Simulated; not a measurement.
Y started on a Zn site and a S vacancy, 6.96 Å apart on the ideal sites in zincblende ZnS, 63 atoms, charge −1

All numbers come from an electronic-structure code (PAW, plane waves, no spin–orbit coupling) at the single k point (¼, ¼, ¼) without its symmetry partners. The atoms were relaxed with PBEsol in a fixed cell; other functionals are single points on those atoms unless said otherwise. The valence top and gap of the host come from its small cell on a dense mesh, with the band extrema sought between the mesh points, lined up by the mean potential, PBEsol gap 2.09 eV, HSE06 gap 3.46 eV. The charge correction uses an assumed dielectric constant of 8.3.

Cell: a = 10.713 Å, b = 10.713 Å, c = 10.713 Å, α = 90.00°, β = 90.00°, γ = 90.00°.

Nearest atoms after relaxation, from the placed atom (for vacancies from the middle of the vacant sites): S at 2.55 Å, S at 2.56 Å, S at 2.56 Å, S at 2.60 Å.

Chemical potentials μ are those of reference phases of the elements at zero temperature by the same functional (the usual solids, diamond for C, grey Sn, and the molecules H2, N2, O2, F2, Cl2, Br2 and S8).

| functional | E(defect) − E(host) − Σ nμ + q·E_VBM (eV) | monopole (eV) | alignment (eV) | formation energy at E_F = VBM (eV) | moment (μB) | wall time, shared host |
| --- | --- | --- | --- | --- | --- | --- |
| PBEsol | 4.57 | 0.23 | -0.12 | 4.68 | 0 (no spin) | 20 s on NVIDIA H100 (relaxation) |
| HSE06 | 5.68 | 0.23 | -0.12 | 5.79 | 0 (no spin) | 40 s on NVIDIA H100 |

How does the monopole term follow by hand for this cubic cell?

q²·α·e²/(4πε₀)/(2εL) with the Madelung constant α = 2.837 and e²/4πε₀ = 14.40 eV·Å: 1 × 2.837 × 14.40 / (2 × 8.3 × 10.713) = 0.23 eV.

HSE06 one-electron levels near the gap (the ten most localised at most), from the host's valence top, not corrected for the charge's images:

```tsv
level (eV)	spin	filling	atoms sharing it	element of the atom with most weight
-0.29	both	2.00	18.2	Zn
2.01	both	2.00	10.5	Zn
```

All elements are taken at their own reference at once; growth conditions shift these energies, within the limits that competing phases set.

One k point and a cell of this size can leave errors of several tenths of an eV in such numbers.
